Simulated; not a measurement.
All numbers below come from DFT PBE, scalar-relativistic, plane waves, PAW. All cells share a 420 eV cutoff and Γ-centred k meshes spaced at most about 0.3 Å⁻¹ (about 0.25 or finer for metals, 2π included). No spin polarisation in the final relaxations.

These are static total energies at zero pressure. All come from trial cells, and lower structures may exist.

Task: Which of these relaxed structures of Si₂SnSe₂ is the lowest in energy?
A.

```cif
data_structure
_symmetry_space_group_name_H-M 'Cmmm'
_symmetry_Int_Tables_number 65
_cell_length_a 8.0209
_cell_length_b 8.3374
_cell_length_c 3.8091
_cell_angle_alpha 90.000
_cell_angle_beta 90.000
_cell_angle_gamma 90.000
_cell_volume 254.73
loop_
_atom_site_label
_atom_site_type_symbol
_atom_site_symmetry_multiplicity
_atom_site_Wyckoff_symbol
_atom_site_fract_x
_atom_site_fract_y
_atom_site_fract_z
_atom_site_occupancy
Si1 Si 4 i 0.50000 0.86293 0.00000 1
Sn1 Sn 2 a 0.00000 0.00000 0.00000 1
Se1 Se 4 h 0.28584 0.00000 0.50000 1
```

B.

```cif
data_structure
_symmetry_space_group_name_H-M 'P-3m1'
_symmetry_Int_Tables_number 164
_cell_length_a 4.0852
_cell_length_b 4.0852
_cell_length_c 8.9169
_cell_angle_alpha 90.000
_cell_angle_beta 90.000
_cell_angle_gamma 120.000
_cell_volume 128.88
loop_
_atom_site_label
_atom_site_type_symbol
_atom_site_symmetry_multiplicity
_atom_site_Wyckoff_symbol
_atom_site_fract_x
_atom_site_fract_y
_atom_site_fract_z
_atom_site_occupancy
Si1 Si 2 d 0.33333 0.66667 0.46194 1
Sn1 Sn 1 a 0.00000 0.00000 0.00000 1
Se1 Se 2 d 0.33333 0.66667 0.20078 1
```

C.

```cif
data_structure
_symmetry_space_group_name_H-M 'P6_3/mmc'
_symmetry_Int_Tables_number 194
_cell_length_a 3.4828
_cell_length_b 3.4828
_cell_length_c 24.8033
_cell_angle_alpha 90.000
_cell_angle_beta 90.000
_cell_angle_gamma 120.000
_cell_volume 260.56
loop_
_atom_site_label
_atom_site_type_symbol
_atom_site_symmetry_multiplicity
_atom_site_Wyckoff_symbol
_atom_site_fract_x
_atom_site_fract_y
_atom_site_fract_z
_atom_site_occupancy
Si1 Si 4 f 0.66667 0.33333 0.17142 1
Sn1 Sn 2 a 0.00000 0.00000 0.00000 1
Se1 Se 4 f 0.33333 0.66667 0.11218 1
```

D.

```cif
data_structure
_symmetry_space_group_name_H-M 'P4mm'
_symmetry_Int_Tables_number 99
_cell_length_a 5.1526
_cell_length_b 5.1526
_cell_length_c 5.3945
_cell_angle_alpha 90.000
_cell_angle_beta 90.000
_cell_angle_gamma 90.000
_cell_volume 143.22
loop_
_atom_site_label
_atom_site_type_symbol
_atom_site_symmetry_multiplicity
_atom_site_Wyckoff_symbol
_atom_site_fract_x
_atom_site_fract_y
_atom_site_fract_z
_atom_site_occupancy
Si1 Si 2 c 0.50000 0.00000 0.35015 1
Sn1 Sn 1 b 0.50000 0.50000 0.06499 1
Se1 Se 2 c 0.50000 0.00000 0.75535 1
```

Result: B. It has space group P-3m1 (No. 164); the next, C, with space group P6_3/mmc (No. 194), lies 0.34 eV/atom higher. Counting Se atoms around Si and Sn (those within 1.25 times the shortest such distance or 1.15 times the sum of covalent radii; the shortest distance is added where it is long for a bond), the lowest has Si 1, Sn 6 and the next has Si 3, Sn 6 from 3.4 Å. The lowest holds Si–Si nets (shortest 2.45 Å); in the next the shortest Si–Si distance is 3.48 Å.

No dispersion correction is applied, so the spacing and binding between layers, chains or molecules are poorly described (P6_3/mmc), and this can change margins and order among such cells. Cells relaxed within their symmetry can be saddle points. Some structure types and database cells were kept out of the candidates from the start, so a known form may be missing.

Time and hardware: 4 of the runs behind this (PBE cell relaxation; inputs of 5 to 10 atoms) needed 45 s to 6.2 min of wall time each, on one thread of Intel Xeon Platinum 8488C (Sapphire Rapids). Launch command: `dft run input.yaml --threads 1 --pin off --max-ram 2560MiB --backend cpu --events-out ev --progress --plain --runs-dir out`. The hosts were shared, so the times are rough. The program was a development build.
